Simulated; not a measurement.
Ionisation potentials (IP, minus the valence top) and electron affinities (EA, minus the conduction bottom) of honeycomb monolayers, computed with an electronic-structure code on cells relaxed with r2SCAN. Levels count from the vacuum; they are Kohn-Sham or hybrid levels of free sheets, without interface dipoles, strain from stacking or quasiparticle shifts. Computed values alone, no measurements; non-magnetic cells, some hypothetical.

```json
{"sheet": "LiH", "a (Å)": "3.088", "IP, r2SCAN (eV)": "5.58", "EA, r2SCAN (eV)": "1.55", "IP, HSE06 (eV)": "6.10", "EA, HSE06 (eV)": "1.62"}
{"sheet": "KH", "a (Å)": "4.477", "IP, r2SCAN (eV)": "4.02", "EA, r2SCAN (eV)": "0.45", "IP, HSE06 (eV)": "4.49", "EA, HSE06 (eV)": "0.70"}
```

Task: Estimate the row of NaH from its neighbours.

Result: The mean of its neighbours gives an IP of 5.29 eV and an EA of 1.16 eV with HSE06. The runs give:

| sheet | a (Å) | IP, r2SCAN (eV) | EA, r2SCAN (eV) | IP, HSE06 (eV) | EA, HSE06 (eV) |
| --- | --- | --- | --- | --- | --- |
| NaH | 3.727 | 4.79 | 0.92 | 5.25 | 1.07 |

Band edges with HSE06: LiH K → Γ; NaH K → Γ; KH K → Γ.

Task: How do the edges move across the family with HSE06?

Result: The IP runs from 4.49 eV (KH) to 6.10 eV (LiH), a span of 1.61 eV; the EA spans 0.92 eV. In order of IP: KH, NaH, LiH.

For some runs the program warns that the potential is rough where the density is thin, which bears on the empty states there.

Run times: 15 timed runs behind this (inputs of 2 atoms) needed 2.1 to 45 s of wall time each (median 7 s), on 2 to 4 threads of AMD EPYC 7R13 (Zen 3) or Arm Neoverse N1, plus one NVIDIA H100 GPU for 6 of the runs. The hosts were shared, so the times are rough. The program was a development build.
